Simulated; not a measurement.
# TmSb in the CsCl-type structure

Method: PBEsol, scalar-relativistic; collinear spin; PAW, 420 eV, Γ-centred 8×8×8 mesh, 0.05 eV Gaussian smearing; PAW files: the program's generated set soft_2.

Space group Pm-3m (No. 221). a = 3.746 Å, b = 3.746 Å, c = 3.746 Å, α = 90.00°, β = 90.00°, γ = 90.00°
```csv
atom,site,symmetry,x,y,z
Tm,1a,m-3m,0.0000,0.0000,0.0000
Sb,1b,m-3m,0.5000,0.5000,0.5000
```

The start was a prototype's sites filled with these elements. The Crystallography Open Database lists the compound in space group Fm-3m (rock salt), so this is a trial structure.

Magnetic state: ferromagnetic, site spin moments Tm 1.23 μB.

Q: Which orbitals carry the states at the Fermi level, and how many states are there?

A: Within 0.1 eV of it: Tm 4f 89 % (shares among the projected shells). The Fermi level sits on a steep edge: the density of states is 16.4, 13.8 and 2.9 states/eV per cell at −0.1, 0 and +0.1 eV.

Density of states (tetrahedra, averaged over 0.4 eV; states/eV per cell of 2 atoms; energy in eV from the Fermi level; projections on Löwdin-orthogonalised atomic orbitals, summed over sites):

```tsv
E	total	Tm 4f up	Tm 4f down	Sb 5p	Tm 5d up	Tm 5d down
-5.25	0.1	0.0	0.0	0.0	0.0	0.0
-4.85	0.3	0.0	0.0	0.2	0.0	0.0
-4.45	0.5	0.0	0.0	0.3	0.1	0.1
-4.05	0.8	0.0	0.0	0.4	0.1	0.1
-3.65	1.7	0.0	0.0	1.0	0.2	0.2
-3.25	1.6	0.0	0.0	1.0	0.2	0.2
-2.85	1.3	0.0	0.0	0.9	0.2	0.2
-2.45	1.2	0.1	0.0	0.7	0.1	0.1
-2.05	1.5	0.5	0.0	0.7	0.1	0.1
-1.65	2.9	1.9	0.0	0.6	0.1	0.1
-1.25	8.0	7.1	0.1	0.6	0.1	0.1
-0.85	8.8	7.6	0.2	0.6	0.1	0.1
-0.45	9.2	0.2	7.6	0.8	0.2	0.2
-0.05	9.2	0.1	7.8	0.7	0.3	0.2
0.35	2.8	0.0	1.5	0.6	0.2	0.3
0.75	0.8	0.0	0.1	0.3	0.2	0.2
1.15	2.3	0.0	0.1	0.3	0.9	0.9
1.55	1.6	0.0	0.0	0.2	0.6	0.6
1.95	0.6	0.0	0.0	0.1	0.2	0.2
2.35	0.6	0.0	0.0	0.1	0.2	0.2
2.75	1.8	0.0	0.0	0.1	0.7	0.6
3.15	2.6	0.0	0.0	0.2	0.8	0.9
3.55	1.2	0.0	0.0	0.1	0.4	0.4
3.95	1.7	0.0	0.0	0.1	0.6	0.5
4.35	1.6	0.0	0.0	0.1	0.5	0.5
4.75	1.3	0.0	0.0	0.2	0.4	0.5
5.15	1.5	0.0	0.0	0.3	0.4	0.4
```

Without a U the open 4f shell is pinned at the Fermi level, an artefact: in the real crystal it splits into occupied and empty levels away from it, and its large orbital moment is missing here. Spin–orbit coupling, which matters for such heavy elements, is left out. The run wasn't fully tested for a lower electronic state. Site moments are of spin, integrated over atomic spheres. In Pr and Tm monopnictides the crystal field often leaves a singlet without magnetic order, which this picture can't give. The run holds 0.8 f electrons more on Tm than the trivalent ion has, so it is between trivalent and divalent here. In such compounds it is trivalent as a rule, so this state is likely an artefact, and the extra f charge swells the ion. Only parallel moments were tried, so the real magnetic order may be another.

A lower state of the open shells can't be excluded, and forces and pressures are less sure for it.

Timing: the run behind this (2 atoms in its input, 2 SCF iterations) took 7.7 s (wall time) on 4 threads (processor not recorded). Command: `dft run input.yaml --threads 4 --pin off --max-ram 4096MiB --backend cpu --events-out ev --progress --plain --runs-dir out`. The program was a development build.
